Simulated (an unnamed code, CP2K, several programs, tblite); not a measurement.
Energy against volume for NaTlTe2, ordered on the wurtzite lattice (Pmn2_1) with 8 atoms a cell, at fixed shape and fractional coordinates, computed by several methods (PBE and r2SCAN, where shown, with plane waves in the unnamed code); the cell shown is that of r2SCAN. With free coordinates or axes held, a curve is too stiff, and on another method's shape its minimum isn't the method's own volume. The symmetry is Pmn2_1 (No. 31, orthorhombic); a = 4.699 Å, b = 9.152 Å, c = 7.501 Å in the conventional setting, 40.32 Å³ an atom. Na is surrounded by 4 Te at 3.02–3.24 Å; Tl is surrounded by 4 Te at 2.73–2.97 Å; Te is surrounded by 1 Tl at 2.73 Å and 3 Na at 3.02–3.04 Å; Te is surrounded by 3 Tl at 2.96–2.97 Å and 1 Na at 3.24 Å. Simulation only: spin-unpolarised, and no claim that this is the phase found in nature. Energies count from each curve's lowest point; fits are third-order Birch-Murnaghan.

```xyz
8
Lattice="4.6992 0.0000 0.0000 0.0000 9.1523 0.0000 0.0000 0.0000 7.5006" Properties=species:S:1:pos:R:3 pbc="T T T"
Na    0.0000    0.6480    0.0992
Tl    2.3496    5.4257    0.0725
Na    2.3496    8.5042    3.8495
Tl    0.0000    3.7266    3.8228
Te    0.0000    1.1049    4.5922
Te    2.3496    5.3582    4.6119
Te    2.3496    8.0474    0.8419
Te    0.0000    3.7941    0.8616
```

PBE/SZV (CP2K), on the shape of the cell shown:

| V (Å³/atom) | E (meV/atom) |
| --- | --- |
| 35.485 | 161.62 |
| 37.904 | 71.48 |
| 40.323 | 22.40 |
| 42.743 | 0.49 |
| 45.162 | 0.00 |

The lowest point is an end point, so the minimum isn't bracketed.

GFN1-xTB (tblite), on the shape of the cell shown, as a cluster of 32 atoms at the zone centre:

| V (Å³/atom) | E (meV/atom) |
| --- | --- |
| 35.485 | 103.88 |
| 37.904 | 27.83 |
| 40.323 | 0.00 |
| 42.743 | 6.03 |
| 45.162 | 35.39 |

V₀ = 41.00 Å³ an atom and B₀ = 34 GPa.

PBE/DZVP (CP2K), on the shape of the cell shown:
```
V (Å³/atom)  E (meV/atom)
     35.485        102.30
     37.904         37.22
     40.323          7.34
     42.743          0.00
     45.162         10.53
```
V₀ = 42.35 Å³ an atom and B₀ = 20 GPa.

Q: r2SCAN, on the shape of its own relaxed cell, gives
```csv
V (Å³/atom),E (meV/atom)
37.904,13.31
39.114,3.26
40.323,0.00
41.533,2.37
42.743,9.43
```
What equilibrium volume and bulk modulus follow?

A: V₀ = 40.38 Å³ an atom and B₀ = 25 GPa.

GFN2-xTB (tblite), on the shape of the cell shown, as a cluster of 32 atoms at the zone centre:

| V (Å³/atom) | E (meV/atom) |
| --- | --- |
| 35.485 | 99.75 |
| 37.904 | 40.07 |
| 40.323 | 9.09 |
| 42.743 | 0.00 |
| 45.162 | 8.07 |

V₀ = 42.71 Å³ an atom and B₀ = 20 GPa.

Wall-clock times: r2SCAN single point in the unnamed code (5 runs, 8 atoms), 34 to 39 s each on 2 threads. They ran on Arm Neoverse V1. Each time covers all that its run computed. The hosts were shared, so the times are rough. The unnamed code was a development build.
